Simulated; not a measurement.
# SrAl2Si2 (P-3m1): all-electron equation of state, by script

Where is the equilibrium volume of SrAl2Si2 (P-3m1) with all electrons, and how stiff is it? The task is an all-electron equation of state, for SrAl2Si2 (P-3m1).

All numbers are computed with an electronic-structure code through its Python package. Level of theory: DFT LDA, all-electron LAPW.

### 1 The system

It takes space group P-3m1 (No. 164, trigonal). The conventional cell has a = 4.190 Å, b = 4.190 Å, c = 7.439 Å, α = 90.00°, β = 90.00°, γ = 120.00°. Around Sr (site symmetry -3m) lie 6 Si at 3.18 Å. Around Al (site symmetry 3m) lie 4 Si at 2.53 to 2.57 Å. Si (site symmetry 3m) has 4 Al at 2.53 to 2.57 Å and 3 Sr at 3.18 Å as nearest neighbours.

The script holds or builds the structure itself.

### 2 The script

The input, eos_lapw_sral2si2.py:

```python
# -*- coding: utf-8 -*-
"""E(V) of SrAl2Si2 on LAPW."""

import warnings

import dft as az
from ase.eos import EquationOfState
from ase.units import GPa
import numpy as np

XC = "lda"
SIGMA = 0.1
KMESH = (8, 8, 4)

VECTORS = np.array([
    [4.19039, 0.0, 0.0],
    [-2.09519, 3.62898, 0.0],
    [0.0, 0.0, 7.43922],
])
SITES = [
    ("Sr", (0.0, 0.0, 0.0)),
    ("Al", (2 / 3, 1 / 3, 0.3759)),
    ("Al", (1 / 3, 2 / 3, 0.6241)),
    ("Si", (2 / 3, 1 / 3, 0.72194)),
    ("Si", (1 / 3, 2 / 3, 0.27806)),
]


def crystal_on(cell):
    crystal = az.Crystal(lattice=az.Lattice.of(cell))
    for symbol, position in SITES:
        crystal = crystal.atom(symbol, position)
    return crystal


def main():
    warnings.simplefilter("ignore", az.DeckWarning)

    volumes, energies = [], []
    for scale in np.linspace(0.94, 1.06, 7):
        cell = VECTORS * scale ** (1 / 3)
        calculation = (
            crystal_on(cell).calculation()
            .functional(XC)
            .occupations(az.OccupationsMethod.FERMI_DIRAC, width=SIGMA)
            .kpoints(*KMESH)
            .pseudopotentials("all_electron", lapw=True)
        )
        rep = calculation.run(threads=1).report
        volumes.append(abs(np.linalg.det(cell)) / len(SITES))
        energies.append(rep["free_energy_ev"] / len(SITES))
        print(f"{scale:.3f} {volumes[-1]:9.4f} A^3/atom {energies[-1]:16.5f} eV/atom  (estimated basis error {1000 * rep['lapw_basis_errors']['total_ev_per_atom']:.2f} meV/atom)")
    v0, e0, bulk = EquationOfState(volumes, energies, eos="birchmurnaghan").fit()
    print(f"V0 = {v0:.4f} A^3/atom, B0 = {bulk / GPa:.1f} GPa")


if __name__ == "__main__":
    main()
```

### 3 The input behind the calls

The package turns the script's settings into the engine's input (first run):

```yaml
crystal:
  lattice:
    - [4.104847834100601, 0.0, 0.0]
    - [-2.0524190191197573, 3.5548983968065984, 0.0]
    - [0.0, 0.0, 7.28735657167898]
  atoms:
    - { symbol: Sr, position: [0.0, 0.0, 0.0] }
    - { symbol: Al, position: [0.6666666666666666, 0.3333333333333333, 0.3759] }
    - { symbol: Al, position: [0.3333333333333333, 0.6666666666666666, 0.6241] }
    - { symbol: Si, position: [0.6666666666666666, 0.3333333333333333, 0.72194] }
    - { symbol: Si, position: [0.3333333333333333, 0.6666666666666666, 0.27806] }
kpoints:
  mp_grid:
    grid: [8, 8, 4]
hamiltonian:
  xc: lda
  pseudopotentials:
    kind: all_electron
    lapw: {}
scf:
  occupations:
    method: fermi_dirac
    width: 0.1
```

### 4 Launch

The run is started by

```sh
$ python eos_lapw_sral2si2.py
```

The program printed:

```text
0.940   21.2679 A^3/atom     -23063.45274 eV/atom  (estimated basis error 0.11 meV/atom)
0.960   21.7204 A^3/atom     -23063.45451 eV/atom  (estimated basis error 0.11 meV/atom)
0.980   22.1729 A^3/atom     -23063.45221 eV/atom  (estimated basis error 0.11 meV/atom)
1.000   22.6254 A^3/atom     -23063.44625 eV/atom  (estimated basis error 0.11 meV/atom)
1.020   23.0779 A^3/atom     -23063.43703 eV/atom  (estimated basis error 0.11 meV/atom)
1.040   23.5304 A^3/atom     -23063.42488 eV/atom  (estimated basis error 0.11 meV/atom)
1.060   23.9829 A^3/atom     -23063.41013 eV/atom  (estimated basis error 0.11 meV/atom)
V0 = 21.6827 A^3/atom, B0 = 69.9 GPa
```

It took 3.5 min on 1 thread of Intel Xeon Platinum 8124M at 3.00GHz (Skylake/Cascade Lake), shared host; peak memory 0.63 GiB.

### 5 Inputs of later runs

The engine's inputs for some of the other runs:

Run 4, against run 1:

```diff
@@ -3,3 +3,3 @@
-    - [4.104847834100601, 0.0, 0.0]
-    - [-2.0524190191197573, 3.5548983968065984, 0.0]
-    - [0.0, 0.0, 7.28735657167898]
+    - [4.19039, 0.0, 0.0]
+    - [-2.09519, 3.62898, 0.0]
+    - [0.0, 0.0, 7.43922]
```

Run 5, against run 1:

```diff
@@ -3,3 +3,3 @@
-    - [4.104847834100601, 0.0, 0.0]
-    - [-2.0524190191197573, 3.5548983968065984, 0.0]
-    - [0.0, 0.0, 7.28735657167898]
+    - [4.218141735913602, 0.0, 0.0]
+    - [-2.1090658348432534, 3.6530136805394586, 0.0]
+    - [0.0, 0.0, 7.488487793413784]
```

Run 6, against run 1:

```diff
@@ -3,3 +3,3 @@
-    - [4.104847834100601, 0.0, 0.0]
-    - [-2.0524190191197573, 3.5548983968065984, 0.0]
-    - [0.0, 0.0, 7.28735657167898]
+    - [4.2455330341740325, 0.0, 0.0]
+    - [-2.122761451289997, 3.6767352132753466, 0.0]
+    - [0.0, 0.0, 7.5371157000871385]
```

Lines on the test bed's own set-up are left out of the output.

### 6 The runs side by side

One row for each of the 7 runs:

```
run  volume (Å³/atom)  energy from run 2 (meV/atom)  SCF cycles  CPU time (s)
  1            21.268                          1.77          11            29
  2            21.720                          0.00          11            29
  3            22.173                          2.30          11            29
  4            22.625                          8.26          11            29
  5            23.078                         17.49          11            29
  6            23.530                         29.63          11            31
  7            23.983                         44.38          11            29
```

Energies are free energies F = E - TS of the smeared occupations. 

### 7 Summary of results

| quantity | value |
| --- | --- |
| runs compared | 7 |
| range of energy | 44.38 meV/atom |
| lowest point, volume (Å³/atom) | 21.720 |
| equilibrium volume (fit) | 21.68 Å³/atom |
| bulk modulus (fit) | 70 GPa |

**Reading.** A third-order Birch-Murnaghan fit through the 7 points has its minimum at 21.68 Å³ an atom, 4.2 % below the typed cell, with a bulk modulus of 70 GPa and dB/dP = 4.4. From that minimum the energy rises by 1.8 meV an atom on the compressed side and 44.4 meV on the expanded side. The window is off centre, so dB/dP is rough. All-electron totals depend on functional, relativistic treatment and basis; only differences at equal settings carry meaning. Shape and fractional positions are held along the curve, so the bulk modulus is an upper value where they are free to relax. For a metal this k-point mesh is coarse: on a finer one energies can move by several to tens of meV an atom and pressures by half a GPa or more, differences at one mesh by less. This cell is a computed structure, which may not be the phase found in nature.
